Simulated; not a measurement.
# AlGaP2: rattling a relaxed structure

The cell was found from a structure generator's guess, not taken from experiment.

Method: DFT PBE, scalar-relativistic, plane waves, PAW. Settings: cutoff 420 eV, Γ-centred mesh 12×12×12 on the computed 4-atom cell, Gaussian smearing of 0.02 eV; no spin polarisation.

The cell below (4 atoms, space group R3m (No. 160)) is relaxed within its symmetry.

```
Al Ga P
1.0
     1.94713    1.12418    6.35938
    -1.94713    1.12418    6.35938
     0.00000   -2.24836    6.35938
Al Ga P
1 1 2
Cartesian
  0.0000 0.0000 9.5361
  0.0000 0.0000 0.0019
  0.0000 0.0000 11.9186
  0.0000 0.0000 2.3911
```

For the test a repeat of it with 8 atoms (edges 3.89, 6.75, 6.75 Å) was strained at random (σ = 1.5 % a component), the atoms were moved at random (σ = 0.05 Å), and all was relaxed again on a coarse 4×2×4 mesh (in the run’s order of axes) with 0.10 eV smearing, with no symmetry imposed.

Problem. Does it come back?

Solution. It returns, within 1 meV/atom of the unmoved cell on that mesh and with the same symmetry when read at 0.1 Å (Cm at 0.01 Å, so small strains and shifts remain). So it is stable against the distortions that fit this cell and that this random move excites. Modes that don't fit the cell aren't tested.

Wall-clock times, where recorded: PBE single point (8 atoms), 7.5 s; PBE cell relaxation (2 runs, 4 to 8 atoms), 66 s to 1.8 min each. They ran on one thread of Arm Neoverse V1. Launch command: `dft run input.yaml --threads 1 --pin off --max-ram 2560MiB --backend cpu --events-out ev --progress --plain --runs-dir out`. This isn't a like-for-like benchmark. The hosts were shared, and the program was a development build.
